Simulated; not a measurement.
**LuSb in the antiNiAs structure**

The computed numbers are results of PBE, scalar-relativistic (no spin polarisation) in a plane-wave PAW code at 420 eV, Γ-centred 8×8×6 mesh, 0.05 eV Gaussian smearing. The datasets are the program's generated set soft_2.

```yaml
crystal:
  lattice:
    - [4.31023, 0.00000, 0.00000]
    - [-2.15512, 3.73277, 0.00000]
    - [0.00000, 0.00000, 7.04409]
  atoms:
    - { symbol: Lu, position: [0.33333, 0.66667, 0.25000] }
    - { symbol: Lu, position: [0.66667, 0.33333, 0.75000] }
    - { symbol: Sb, position: [0.00000, 0.00000, 0.00000] }
    - { symbol: Sb, position: [0.00000, 0.00000, 0.50000] }
```

This is a trial structure: such lanthanide and actinide compounds mostly take the rock-salt structure.

The run above is the reference. The same cell was run again with other input settings; several of them aren't fit for production, so the rows show the settings' effect and aren't properties of the material.

| keys changed | outcome | ΔE (meV/atom) | P (GPa) | gap on the mesh (eV) | cell moment (μB) | largest force component (eV/Å) | SCF iterations | rough core-seconds | new warnings |
| --- | --- | --- | --- | --- | --- | --- | --- | --- | --- |
| none (reference) | converged | 0.0 | 0.0 | metal | – | 0.000 | – | – | – |
| hamiltonian.xc: "pbe" → "revpbe"; scf.mixing.preconditioner: "kerker_dos"; crystal.symmetry: {"detect": false} | converged | – | 1.4 | metal | – | 0.000 | 7 | 50 | – |
| scf.initial_density.chi_scale: 0.1 | converged | 0.0 | 0.0 | metal | – | 0.000 | 9 | 8 | – |
| basis.xc_grid: 2 | converged | 0.0 | 0.0 | metal | – | 0.000 | 8 | 10 | – |

These changes also left energy (to 0.1 meV/atom), pressure, gap, moment and forces as in the reference: scf.n_extra_bands: 16 | basis.ecutrho_ratio: 4 → 6 | basis.xc_grid: 4; scf.occupations.method: "gaussian" → "methfessel_paxton"; scf.occupations.width: 0.05 → 0.005.

ΔE is the energy with the smearing extrapolated to zero. It is left out where the change alters the Hamiltonian or the spin treatment. The varied runs start from atomic densities (corrected by the program's trained start where that serves), with the default search for lower states unless a row changes it.

Q: What happens with these changes: hamiltonian.xc: "pbe" → "pbesol"; accuracy: "high"?

A: outcome converged, P (GPa) -2.9, gap on the mesh (eV) metal, largest force component (eV/Å) 0.000, SCF iterations 11, rough core-seconds 11.

Changing scf.initial_density.chi_scale only steers the path to self-consistency, so the energy stays within 0.5 meV/atom.

Of the reference: For elements this heavy, spin–orbit coupling would shift levels and gaps; it isn't included here.

Hardware for the timed runs behind this: 2 threads of Intel Xeon 6975P-C (Granite Rapids). The hosts were shared, and the program was a development build.
